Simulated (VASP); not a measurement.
# Re: energy along a vibration (SMASS = -2)

Re, P4/nmm (no. 129), 2 atoms in the cell. LDA, energy along a line of displacements; PAW potentials Re (LDA set).

Mode: longitudinal mode at X; Step along the mode (Å): 0.01.

## Input

INCAR:
```
GGA = CA
PREC = Accurate
ENCUT = 340
EDIFF = 1E-8
ALGO = Normal
LREAL = F
LASPH = T
ISMEAR = 1
SIGMA = 0.1
ISYM = 0
LWAVE = F
LCHARG = F
IBRION = 0
SMASS = -2
POTIM = 1
NSW = 9
NELMIN = 4
KPAR = 2
```

KPOINTS:
```
Automatic mesh
0
Gamma
  14 14 10
  0 0 0
```

POSCAR:
```
Re
1.0
    1.9750000000      1.9750000000      0.0000000000
   -1.9750000000      1.9750000000      0.0000000000
    0.0000000000      0.0000000000      3.9500000000
Re
2
Direct
    0.0000000000      0.0000000000     -0.0050632911
    0.5000000000      0.5000000000      0.5050632911

    0.0000000000   0.0000000000   0.0050000000
    0.0000000000   0.0000000000  -0.0050000000
```

Commands:
```
cat potpaw_LDA.64/Re/POTCAR > POTCAR
mpirun -np 2 vasp_std > vasp.out
```

## Result

- Harmonic frequency (THz, negative if unstable): 4.15
- Force constant (eV/Å²): 6.57
- Cubic term (eV/Å³): 0.0
- Quartic term (eV/Å⁴): -54

Energy along the mode:

| Displacement (Å) | Energy (meV) |
|---|---|
| -0.040 | 5.120 |
| -0.030 | 2.913 |
| -0.020 | 1.308 |
| -0.010 | 0.329 |
| 0.000 | 0.000 |
| 0.010 | 0.329 |
| 0.020 | 1.308 |
| 0.030 | 2.913 |
| 0.040 | 5.120 |

OSZICAR:
```
N       E                     dE             d eps       ncg     rms          rms(c)
DAV:   1     0.276839684913E+02    0.27684E+02   -0.53296E+03 33575   0.948E+02
DAV:   2    -0.244694016750E+02   -0.52153E+02   -0.45614E+02 34568   0.303E+02
DAV:   3    -0.286520942728E+02   -0.41827E+01   -0.35233E+01 38529   0.877E+01
DAV:   4    -0.288073246535E+02   -0.15523E+00   -0.14571E+00 37025   0.133E+01
DAV:   5    -0.288104095817E+02   -0.30849E-02   -0.30010E-02 35581   0.179E+00    0.399E+01
DAV:   6    -0.275918970245E+02    0.12185E+01   -0.13597E+00 38847   0.199E+01    0.159E+01
DAV:   7    -0.272342290848E+02    0.35767E+00   -0.82380E-01 39496   0.150E+01    0.499E-01
DAV:   8    -0.272229726126E+02    0.11256E-01   -0.71878E-03 39279   0.894E-01    0.220E-01
DAV:   9    -0.272219411232E+02    0.10315E-02   -0.54098E-04 38682   0.207E-01    0.381E-02
DAV:  10    -0.272219336619E+02    0.74613E-05   -0.57466E-05 39848   0.112E-01    0.282E-02
DAV:  11    -0.272219376929E+02   -0.40310E-05   -0.18351E-05 33411   0.423E-02    0.741E-03
DAV:  12    -0.272219377283E+02   -0.35478E-07   -0.61177E-07 40521   0.116E-02    0.239E-03
[... left out ...]
      7 T=  3733. E= -.26743274E+02 F= -.27225749E+02 E0= -.27225811E+02  EK= 0.48248E+00 SP= 0.00E+00 SK= 0.00E+00
      8 T=  3733. E= -.26741669E+02 F= -.27224144E+02 E0= -.27224169E+02  EK= 0.48248E+00 SP= 0.00E+00 SK= 0.00E+00
[... last step whole ...]
       N       E                     dE             d eps       ncg     rms          rms(c)
DAV:   1    -0.272219380678E+02    0.22061E-02   -0.34681E-03 38708   0.819E-01    0.144E-03
DAV:   2    -0.272219377065E+02    0.36124E-06   -0.14901E-06 33846   0.776E-03    0.630E-04
DAV:   3    -0.272219377053E+02    0.12533E-08   -0.38567E-08 17932   0.174E-03    0.657E-04
DAV:   4    -0.272219377042E+02    0.11124E-08   -0.54525E-09 14771   0.194E-03
      9 T=  3733. E= -.26739463E+02 F= -.27221938E+02 E0= -.27221913E+02  EK= 0.48248E+00 SP= 0.00E+00 SK= 0.00E+00
```

Limits: NELMIN = 4 forces that many electronic steps, so a loose EDIFF looks better here than it is.

VASP 6.6.1 took 228 s on 2 cores (Intel Xeon Platinum 8375C @ 2.90GHz (Ice Lake)), a shared host.
